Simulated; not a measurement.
## Notes on Cu2SnHgS4

```xyz
8
Lattice="5.6629 0.0024 -0.1404 1.5001 6.3825 -0.7188 0.6727 0.3854 5.1830" Properties=species:S:1:pos:R:3 pbc="T T T"
Hg    3.0877    0.1544    0.0171
Sn    3.9482    4.8336    1.9266
Cu    4.7991    1.1798    2.3631
Cu    4.9714    3.3194    4.6407
S     1.4642    2.2515    1.1451
S     0.9272    0.8684    4.7314
S     6.6408    4.5644   -0.2422
S     2.3513    2.8247    3.5928
```

Method: PBE, collinear spin; PAW, plane waves to 420 eV, 4×3×4 (shifted by 0, 0, 0.5 steps) mesh, fermi-dirac occupations (width 0.1 eV), atoms fixed.

The state carries no moments; the state need not be the lowest.

Task: Describe some of the short contacts.

Result: S–S at 2.66 Å: least valence density 0.33 e/Å³ and ELF 0.41 there. Cu–S at 2.86 Å: least valence density 0.17 e/Å³ and ELF 0.16 there. Hg–S at 2.88 Å: least valence density 0.24 e/Å³ and ELF 0.20 there. These are pseudo-fields; inside the PAW spheres they differ from the all-electron ones.

Task: Which atom feels the largest force, and which way?

Result: The largest is on S8: 1.50 eV/Å, components (0.69, 0.44, -1.26). It makes 57° with the line to a nearest neighbour, S5 at 2.67 Å.

Task: Metal or insulator?

Result: It is a metal, with about 5.1 states/eV a cell as the mean within 0.25 eV of the Fermi level, mostly S p (54 %) and Sn p (19 %).

Task: Which element gives electrons and which takes them?

Result: Bader charges in e: Cu +0.30, Sn +0.64, Hg +0.08, S -0.37 to -0.28. In the mean Sn gives up most and S takes most.

Task: Is it stable against the elements?

Result: 0.71 eV an atom against the elements' usual phases (free molecules for gases, crystals otherwise, with no correction for O₂ or N₂), so at this geometry it isn't bound against them. Relaxing would lower it.

Origin: a disordered cell, so it need not be a known compound. Caveats: the input typed no starting moments; the k mesh is coarse if the cell is a metal; atoms or cell far from equilibrium.

Cost: the run behind this (8 atoms in its input) needed 2 min of wall time on one thread (processor not recorded). The program was a development build.
